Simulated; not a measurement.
# TiBr3, settings compared

The input file (plane waves):

```yaml
crystal:
  lattice:
    - [6.533946, 0.0, 0.0]
    - [-3.266973, 5.658564, 0.0]
    - [0.0, 0.0, 6.065003]
  atoms:
    - { symbol: Br, position: [0.315, 0.0, 0.25] }
    - { symbol: Br, position: [0.315, 0.315, 0.75] }
    - { symbol: Br, position: [0.0, 0.315, 0.25] }
    - { symbol: Br, position: [0.685, 0.0, 0.75] }
    - { symbol: Br, position: [0.685, 0.685, 0.25] }
    - { symbol: Br, position: [0.0, 0.685, 0.75] }
    - { symbol: Ti, position: [0.0, 0.0, 0.0] }
    - { symbol: Ti, position: [0.0, 0.0, 0.5] }
  symmetry: { tolerance: 0.0003 }
kpoints:
  mp_grid: { grid: [3, 3, 3], shift: [0, 0, 0] }
magnetization:
  spin_polarized: false
scf:
  occupations: { method: fermi_dirac }
hamiltonian:
  pseudopotentials: { kind: paw }
  xc: r2scan
basis:
  ecutwfc: 500
output:
  forces: true
  stress: true
  eigenvalues: true
```

Launch command:

```bash
dft run input.yaml --threads 1 --pin off --max-ram 2560MiB --backend cpu --events-out ev --progress --plain --runs-dir out
```

Origin of the cell: a known structure type with other elements, at an estimated volume, so it need not be a known compound.

The smearing width isn't typed, so it takes its default of 0.1 eV.

Output of this run (shortened):

```
SCF iter   1: F=—  HF=-21777.417250 eV  Δρ=1.51e-2  dr2=9.68e-1  dr2_τ=8.66e-2
SCF iter   2: F=—  HF=-21777.639711 eV  Δρ=1.95e-2  dr2=1.83e0  dr2_τ=8.15e-2
SCF iter   3: F=—  HF=-21777.379213 eV  Δρ=3.83e-3  dr2=5.44e-2  dr2_τ=4.88e-4
SCF iter   4: F=—  HF=-21777.373098 eV  Δρ=6.98e-4  dr2=2.99e-3  dr2_τ=5.19e-5
SCF iter   5: F=—  HF=-21777.372695 eV  Δρ=2.97e-4  dr2=3.46e-4  dr2_τ=8.22e-6
SCF iter   6: F=—  HF=-21777.372641 eV  Δρ=3.38e-5  dr2=2.59e-6  dr2_τ=2.06e-7
SCF iter   7: F=—  HF=-21777.372750 eV  Δρ=7.49e-6  dr2=8.45e-8  dr2_τ=2.03e-8
SCF iter   8: F=-21777.372750 eV  HF=-21777.372750 eV  Δρ=3.35e-6  dr2=4.41e-8  dr2_τ=1.08e-9
SCF 1 converged in 8 iterations: F = -21777.372750 eV  dr2 = 4.41e-8
SCF converged after 8 iterations
Free energy (F): -21777.372750 eV
Harris-Foulkes:  -21777.372750 eV  (|F-HF|=3.69e-8)
Internal energy: -21777.277159 eV  (E = F + TS)
E sigma→0 (E₀):  -21777.324955 eV
Entropy (-TS):   -0.095591 eV (-11.949 meV/atom)
Fermi energy:    5.325341 eV
--- Per-component energies (eV) ---
  E_band       = -670.885307
  E_kinetic    = 1347.400886
  E_local      = -4760.646175  (includes V_loc(G=0)·N_el)
  E_nonlocal   = 434.821784
  E_hartree    = 1815.018801
  E_xc         = -1690.871854
  E_vxc        = -952.528859  (∫ρ·V_xc dr)
  E_paw        = -15734.003627  (= ΣΔE_a)
  E_vpaw       = -422.326541  (= ΣTr[D̂ρ^β])
  E_aug_tail   = 0.000182  (compensation charges beyond the density's cutoff)
  E_vtau       = 52.368066  (kinetic-family band-sum trace: ∫τ·v_τ [+ j·A + Jᵃ·Aᵃ] dr)
  E_ewald      = -3187.541081
  E_core_change = -1.456077  (= ΣΔE_core)
  E_smearing   = -0.095591  (= −TS)
  Σ components = -21777.372750   (vs F -21777.372750, Δ=0.00e0)
--- Forces (eV/Å), atoms counted from 1 ---
  atom   1  Br     0.100239     0.000000     0.000000
[… 2 lines left out …]
  atom   4  Br    -0.100239    -0.000000     0.000000
  atom   5  Br    -0.050120    -0.086810     0.000000
  atom   6  Br     0.050120    -0.086810     0.000000
  atom   7  Ti     0.000000     0.000000    -0.000000
  atom   8  Ti     0.000000     0.000000     0.000000
  max |Σ_I F_I| component: 6.94e-17 eV/Å
--- Stress (GPa, compression-positive) ---
        1.459089      -0.000000       0.000000
       -0.000000       1.459089       0.000000
        0.000000       0.000000      -1.103809
  P = ⅓ Tr σ = 0.6048 GPa (6.048 kbar)
```

The same input was run again with these changes:

1. `scf.n_extra_bands` default → 32; `hamiltonian.hubbard` default → { sites: [{ species: Ti, l: d, u_eff: 2.0 }], double_counting: amf }
2. `scf.algorithm` default → direct_min
3. `scf.initial_density.chi_scale` default → 0.0
4. `scf.convergence.dr2_threshold` default → 0.0001

```
 run        end  SCF iterations  P (GPa)  max force component (eV/Å)  gap on mesh (eV)  moment (μB)  ΔE(σ→0) (meV/atom)
base  converged               8     0.60                       0.100                 –            –                   0
   1  converged              11     0.70                       0.141              1.06            –                   –
   2  converged               7     0.61                       0.100                 –            –                0.00
   3  converged               8     0.61                       0.100                 –            –                0.00
   4  converged               6     0.60                       0.101                 –            –                0.00
```

Energies are compared only where functional, datasets, charge and starting cell are the same.

Caveats of the base run: no moments, though an odd count or open d shells may carry them; the k mesh is coarse if the cell is a metal.

Run 4: the SCF threshold is loose for forces.

The base run ran for 6.1 s on 1 thread of Intel(R) Xeon(R) 6975P-C (Granite Rapids), with other jobs on the host, peak memory 0.94 GiB, from the program's own first density.
